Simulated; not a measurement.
# Te$_{2}$Pb$_{3}$Se (Imm2) at 2 levels of theory

One geometry, relaxed with PBE; plane waves with PAW potentials, scalar-relativistic. No spin polarisation. Gaps are the least over mesh and band path; pressure is positive in compression.

```cif
data_structure
_symmetry_space_group_name_H-M 'Imm2'
_symmetry_Int_Tables_number 44
_cell_length_a 4.5623
_cell_length_b 19.3319
_cell_length_c 4.6288
_cell_angle_alpha 90.000
_cell_angle_beta 90.000
_cell_angle_gamma 90.000
_cell_volume 408.25
loop_
_atom_site_label
_atom_site_type_symbol
_atom_site_symmetry_multiplicity
_atom_site_Wyckoff_symbol
_atom_site_fract_x
_atom_site_fract_y
_atom_site_fract_z
_atom_site_occupancy
Te1 Te 4 d 0.50000 0.16822 0.48675 1
Pb1 Pb 4 d 0.50000 0.33902 0.50130 1
Pb2 Pb 2 b 0.50000 0.00000 0.54872 1
Se1 Se 2 a 0.00000 0.00000 0.97204 1
```

```tsv
level	cutoff (eV)	k mesh	gap (eV)	pressure (GPa)
PBE	420	8×8×8	0.70	0.0
```

Task: What comes out on the same cell with PBEsol?

Result:
```json
{"level": "PBEsol", "cutoff (eV)": "420", "k mesh": "8×8×8", "gap (eV)": "0.63", "pressure (GPa)": "-2.3"}
```

Spin-orbit coupling matters for the bands of heavy elements and is left out.

It was reached by relaxing an invented guess, and it needn't be the stable form of this composition.

Wall times with 6 atoms in the input, where recorded: PBEsol single point, 4.2 min; PBE single point, 4.6 min; PBE cell relaxation, 4.6 min. They ran on one thread of AMD EPYC 9R45 (Zen 5). Each time covers all that its run computed. The hosts were shared, and the program was a development build.
